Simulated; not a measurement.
Input

```yaml
crystal:
  lattice:
    - [-3.0167528111, 3.0182836703, 1.6091992444]
    - [3.0182836703, -3.0167528111, 1.6091992444]
    - [3.0372038295, 3.0372038295, -1.6063954729]
  atoms:
    - { symbol: Sb, position: [0.9999819464, 1.80536e-05, 1.0] }
    - { symbol: Sb, position: [0.7500180536, 0.2499819464, 0.5] }
hamiltonian:
  xc: pbe
  pseudopotentials:
    kind: paw
    paw:
      Sb: "pseudopotentials/Sb.paw"
basis:
  ecutwfc: 420
  fft_grid_basis: typed
kpoints:
  mp_grid: { grid: [18, 18, 12], shift: [0, 0, 0] }
magnetization:
  spin_polarized: false
scf:
  occupations: { method: fermi_dirac, width: 0.1 }
```

Terminal output

```
Engine: dft, x86_64-unknown-linux-gnu
Pseudopotentials: kind: paw
Pseudopotential: Sb, paw, valence charge 15, recommended cutoff 420 eV (normal) 
Functional definition: PBE
  parameter kappa = 0.804
  parameter beta = 0.06672455060314922
  exchange = pbe_x(kappa = kappa, mu = beta*pi^2/3)
  correlation = pbe_c(beta = beta)
Crystal: 2 atoms, lattice volume = 59.007 Å³
Basis set: ecut = 420 eV, 1157 PW (Γ)
Bands: 19, of which v1, the nominal top of the filled ones, is band 15 counted from 1 (14 counted from 0)
Symmetry: 4 space group operations
Space group: C2/c (ITA 15), of the structure as read, at distance tolerance 3.9e-5 Å
k-points: 1037 of 3888
Non-local potential: Sb, projectors of the file, l = 0: 2, l = 1: 2, l = 2: 2, l = 3: 2
PAW form: soft (Blöchl's): semilocal exchange-correlation on the pseudo side does not see the compensation charge
PAW one-centre angular grid: Sb, 590 points (default); XC on 64 Gauss nodes
Initial density: superposition of atomic densities (neutral atoms: chi_scale 0, normalization atom), corrected by the library's trained network
Initial wavefunctions: pseudopotential atomic-orbital guess
Functional: x = pbe(κ = 0.804, μ = 0.2195149727645171), c = pbe(β = 0.06672455060314922)
SCF iter   1: F=—  HF=-12968.754976 eV  |F-HF|=—  |Δ(HF+E_count)|=         —  Δρ=1.06e-3  dr2=5.25e-4  ethr=1.77e-3  ⟨swp⟩=5.8  Hψ=98086  notcnv=0
SCF iter   2: F=—  HF=-12968.753489 eV  |F-HF|=—  |Δ(HF+E_count)|=   1.49e-3  Δρ=7.04e-4  dr2=2.20e-4  ethr=1.75e-6  ⟨swp⟩=2.4  Hψ=43880  notcnv=0
SCF iter   3: F=—  HF=-12968.753563 eV  |F-HF|=—  |Δ(HF+E_count)|=   7.40e-5  Δρ=2.32e-4  dr2=2.80e-5  ethr=7.33e-7  ⟨swp⟩=3.0  Hψ=36036  notcnv=0
SCF iter   4: F=—  HF=-12968.753556 eV  |F-HF|=—  |Δ(HF+E_count)|=   7.14e-6  Δρ=1.23e-4  dr2=5.61e-6  ethr=9.33e-8  ⟨swp⟩=2.1  Hψ=25707  notcnv=0
SCF iter   5: F=—  HF=-12968.753553 eV  |F-HF|=—  |Δ(HF+E_count)|=   2.82e-6  Δρ=2.10e-5  dr2=2.46e-7  ethr=1.87e-8  ⟨swp⟩=2.0  Hψ=35289  notcnv=0
SCF iter   6: F=-12968.753553 eV  HF=-12968.753553 eV  |F-HF|=2.06e-9  |Δ(HF+E_count)|=   9.49e-9  Δρ=3.16e-6  dr2=5.84e-9  ethr=3.33e-10  ⟨swp⟩=3.0  Hψ=44638  notcnv=0
SCF 1 converged in 6 iterations: F = -12968.753553 eV  dr2 = 5.84e-9
SCF converged after 6 iterations
Free energy (F): -12968.753553 eV
Harris-Foulkes:  -12968.753553 eV  (|F-HF|=2.06e-9)
Internal energy: -12968.718264 eV  (E = F + TS)
E sigma→0 (E₀):  -12968.735908 eV
Entropy (-TS):   -0.035289 eV (-17.645 meV/atom)
Fermi energy:    10.227410 eV
--- Per-component energies (eV) ---
  E_band       = -328.345026
  E_kinetic    = 412.606917
  E_local      = -3078.461090  (includes V_loc(G=0)·N_el)
  E_nonlocal   = 723.296407
  E_hartree    = 1396.397511
  E_xc         = -276.581249
  E_vxc        = -192.040955  (∫ρ·V_xc dr)
  E_paw        = -9149.389940  (= ΣΔE_a)
  E_vpaw       = -986.539231  (= ΣTr[D̂ρ^β])
  E_aug_tail   = -0.000003  (compensation charges beyond the density's cutoff)
  E_ewald      = -2996.586816
  E_smearing   = -0.035289  (= −TS)
  E_closure    = 0.000000  (closes the sum)
  Σ components = -12968.753553   (vs F -12968.753553, Δ=0.00e0)
```

Timing: the run behind this (2 atoms in its input) took 69 s (wall time) on one thread (processor not recorded). The program was a development build.
